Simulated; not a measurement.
Consider a crystal of Mg3Se4 in space group Cmmm (No. 65), with Mg on 4f and 2a; Se on 4h and 4i. The guess for Mg3Se4 was made by a generator: species swapped into a database cell of Zr3S4, with Mg on the Zr sites and Se on the S sites.

Level of theory: DFT PBE, scalar-relativistic, plane waves, PAW. Cutoff 420 eV, Γ-centred mesh, Gaussian smearing, no spin polarisation.

The zero of energy is the elements' standard structures at the same level; no fitted shifts are applied.

Q: Which cell and coordinates does it relax to?

A:

Space group Cmmm (No. 65). a = 8.771 Å, b = 11.047 Å, c = 3.264 Å, α = 90.00°, β = 90.00°, γ = 90.00°
```tsv
atom	site	symmetry	x	y	z
Mg	4f	..2/m	0.2500	0.7500	0.5000
Mg	2a	mmm	0.0000	0.0000	0.0000
Se	4h	2mm	0.2474	0.0000	0.5000
Se	4i	m2m	0.5000	0.7465	0.0000
```

Mg on a site of symmetry 2/m has 6 Se at 2.73–2.76 Å and 2 Mg at 3.26 Å; Mg on a site of symmetry mmm is surrounded by 6 Se at 2.72 Å; around Se on a site of symmetry 2mm lie 4 Mg at 2.72–2.76 Å; around Se on a site of symmetry m2m lie 5 Mg at 2.72–2.73 Å. Another local minimum with the same sites may exist.

Q: And its energy and gap?

A: The energy over the elements is −0.82 eV/atom and the gap on the 6×6×10 mesh of the 7-atom cell is 0 eV (a metal).

The last run used Gaussian smearing of 0.10 eV. The reference form of Se is held partly by dispersion forces, which this level lacks. Symmetry constrained the relaxation, so the result can be a saddle point. Another cell of the same search, in P-3m1, lies 177 meV/atom lower, so this cell isn't the stable form at this level.

Cost: 3 of the runs behind this (PBE cell relaxation; inputs of 7 atoms) took 1.7 to 4.8 min of wall time each, on one thread of Arm Neoverse V2. Launch command: `dft run input.yaml --threads 1 --pin off --max-ram 2560MiB --backend cpu --events-out ev --progress --plain --runs-dir out`. The hosts were shared, and the program was a development build.
